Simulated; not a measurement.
The elements of this relaxed trial crystal are hidden behind letters.

```
lattice vectors (Å)
   4.4268    0.0000    0.0000
   0.0000    4.4268    0.0000
   0.0000    0.0000    4.4268
fractional positions
X 0.0000 0.0000 0.0000
Z 0.0000 0.5000 0.5000
Z 0.5000 0.0000 0.5000
Z 0.5000 0.5000 0.0000
```

Computed with an electronic-structure code, DFT PBE, scalar-relativistic, plane waves, PAW. Plane waves to 420 eV, a 10×10×10 mesh through Γ for the 4-atom cell and 0.10 eV Gaussian smearing; no spin polarisation.

- Space group: Pm-3m (No. 221)
- Conventional cell: a = 4.427 Å
- Volume per atom: 21.69 Å³
- Density: 6.44 g/cm³
- Formation energy: +0.30 eV/atom
- Gap on the 10×10×10 mesh of the 4-atom cell: 0 eV (a metal)

Energies are uncorrected and count from the elements' standard states at the same level.

Question: X is a p-block element of period 5 and Z is a p-block element of period 4. Which elements are they?

Answer: X = Sn, Z = Ge, so the formula is SnGe3, here in the Cu3Au (L1_2) type. Density times volume gives a mean mass of 6.44 × 21.69/1.6605 = 84.1 u per atom, and this set has 84.1 u. Sn is surrounded by 12 Ge at 3.13 Å; Ge has 4 Sn at 3.13 Å and 8 Ge at 3.13 Å. Other sets within the hints have nearly the same mass, so mass alone doesn't settle it; this one was computed.

A structure relaxed within its symmetry needn't be a true minimum.

Wall-clock times with 4 atoms in the input, where recorded: PBE single point, 7.1 s; PBE cell relaxation (2 runs), 43 to 74 s each. They ran on one thread of Intel Xeon at 2.5 GHz (Skylake/Cascade Lake). The times give a sense of scale, and aren't a controlled comparison. The hosts were shared with other jobs. The program was a development build.
